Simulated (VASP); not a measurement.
## Zn (an interface model): relaxation of cell and atoms with PBEsol

The system is Zn (an interface model).

```
Zn
1.0
     2.62376    0.00000    0.00000
    -1.31188    2.27225    0.00000
     0.00000    0.00000   19.22758
Zn
8
Direct
  0.00000 0.00000 0.00000
  0.33333 0.66667 0.12500
  0.00000 0.00000 0.25000
  0.33333 0.66667 0.37500
  0.66667 0.33333 0.50000
  0.33333 0.66667 0.62500
  0.66667 0.33333 0.75000
  0.33333 0.66667 0.87500
```

The cell was built by a generator and needn't be a form met in nature.

| Property | Result |
| --- | --- |
| Program | VASP 6.6.1 |
| Task | relaxation of cell and atoms |
| Functional | PBEsol |
| Potentials or basis | VASP PAW PBE potentials, release 64 (Zn) |
| Cutoff | 520 eV |
| k mesh | 20 × 20 × 4 |
| Occupations | methfessel-paxton, width 0.1 eV |
| Spin | no spin polarisation |
| Dipole correction | no |
| Further INCAR settings | ALGO = Fast; EDIFF = 1e-06; IBRION = 2; EDIFFG = -0.01; NSW = 90; ISIF = 3 |

The relaxed volume is 14.18 Å³/atom and the relaxed cell is a = 2.624 Å, b = 2.624 Å, c = 19.033 Å, α = 90.00°, β = 90.00°, γ = 120.00°. The space group after relaxing (to 0.05 Å) is P6_3/mmc (No. 194). The energy gained by relaxing is 0.4 meV/atom, the ionic steps are 9 and the pressure after relaxing is 0.0 GPa. The largest force after relaxing is 0.006 eV/Å and the band gap on the k mesh is none (metal or under the smearing width).

Forces on the atoms (eV/Å):
```
Zn   0.000  0.000  0.006
Zn   0.000  0.000  0.000
Zn   0.000  0.000 -0.006
Zn   0.000  0.000  0.000
Zn   0.000  0.000  0.006
Zn   0.000  0.000  0.000
Zn   0.000  0.000 -0.006
Zn   0.000  0.000  0.000
```

The path:
```tsv
step	energy change (eV)	largest force (eV/Å)	pressure (GPa)	volume (Å³)
1	0.0000	0.0303	-0.95	114.63
2	-0.0013	0.0263	-0.54	114.23
3	-0.0027	0.0190	0.01	113.46
4	-0.0027	0.0176	0.12	113.32
5	-0.0027	0.0190	0.15	113.35
6	-0.0027	0.0199	0.15	113.40
7	-0.0027	0.0198	0.10	113.43
8	-0.0028	0.0151	0.00	113.44
9	-0.0030	0.0059	0.03	113.47
```

Final structure:
```xyz
8
Lattice="2.6238 0.0000 0.0000 -1.3119 2.2722 0.0000 0.0000 0.0000 19.0326" Properties=species:S:1:pos:R:3 pbc="T T T"
Zn    0.0000    0.0000    0.0094
Zn    0.0000    1.5148    2.3791
Zn    0.0000    0.0000    4.7488
Zn    0.0000    1.5148    7.1372
Zn    1.3119    0.7574    9.5257
Zn    0.0000    1.5148   11.8954
Zn    1.3119    0.7574   14.2651
Zn    0.0000    1.5148   16.6536
```

Levels at points of the mesh, in eV from the Fermi level:
```
           k point  band 44  band 45  band 46  band 47  band 48  band 49  band 50  band 51  band 52  band 53
(0.00, 0.00, 0.00)    -7.15    -7.15    -6.32    -6.30    -3.89    -2.69     0.62     0.67     5.28     5.28
(0.50, 0.00, 0.00)    -2.42    -2.29    -2.19    -2.06    -1.84     0.01     0.05     1.35     1.36     1.39
(0.00, 0.00, 0.50)    -7.16    -7.16    -7.16    -5.01    -5.01    -1.35    -1.35     2.87     2.87     7.86
(0.50, 0.00, 0.50)    -2.57    -2.25    -2.25    -1.94    -1.94     0.16     0.16     0.78     0.78     2.10
```

It took 13 min on 2 MPI ranks on Intel(R) Xeon(R) 6975P-C (Granite Rapids) (shared host), peak memory 0.64 GiB a rank.

Caveat: the PAW data sets were made with another functional, which shifts forces and pressure a little.
